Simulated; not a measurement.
**Structure optimisation: palladium, dhcp**

The calculation used DFT, RPBE, plane waves (420 eV) with PAW, scalar-relativistic. (PAW data from PBE, frozen cores regenerated.)

k-point mesh 13×13×4, Fermi-Dirac smearing 0.1 eV, no spin polarisation. Cell and atoms relax.

Starting structure:

```yaml
crystal:
  lattice:
    - [2.7505001182, 0.0, 0.0]
    - [-1.3752500591, 2.3820029755, 0.0]
    - [0.0, 0.0, 8.9831333861]
  atoms:
    - { symbol: Pd, position: [0.0, 0.0, 0.0] }
    - { symbol: Pd, position: [0.0, 0.0, 0.5] }
    - { symbol: Pd, position: [0.3333333333, 0.6666666667, 0.25] }
    - { symbol: Pd, position: [0.6666666667, 0.3333333333, 0.75] }
hamiltonian:
  xc: rpbe
  pseudopotentials:
    kind: paw
    paw:
      Pd: "pseudopotentials/Pd.paw"
basis:
  ecutwfc: 420
  fft_grid_basis: typed
kpoints:
  mp_grid: { grid: [13, 13, 4], shift: [0, 0, 0] }
magnetization:
  spin_polarized: false
scf:
  occupations: { method: fermi_dirac, width: 0.1 }
relax:
  max_steps: 60
  f_tol: 0.01
  cell: {}
output:
  write_density: true
  write_potential: true
  elf: true
  volumetric_format: npy
```

Task: What cell does the relaxation end in?

Result: P6_3/mmc with a = 2.810 Å, c = 9.262 Å (c/a = 3.295); 15.84 Å³ per atom against 14.71 at the start (7.6 %).

Task: How much energy does the relaxation gain?

Result: 43.0 meV per atom.

Cost: the RPBE relaxation behind this (4 atoms in its input) took 32 s on 2 threads (processor not recorded). The program was a development build.
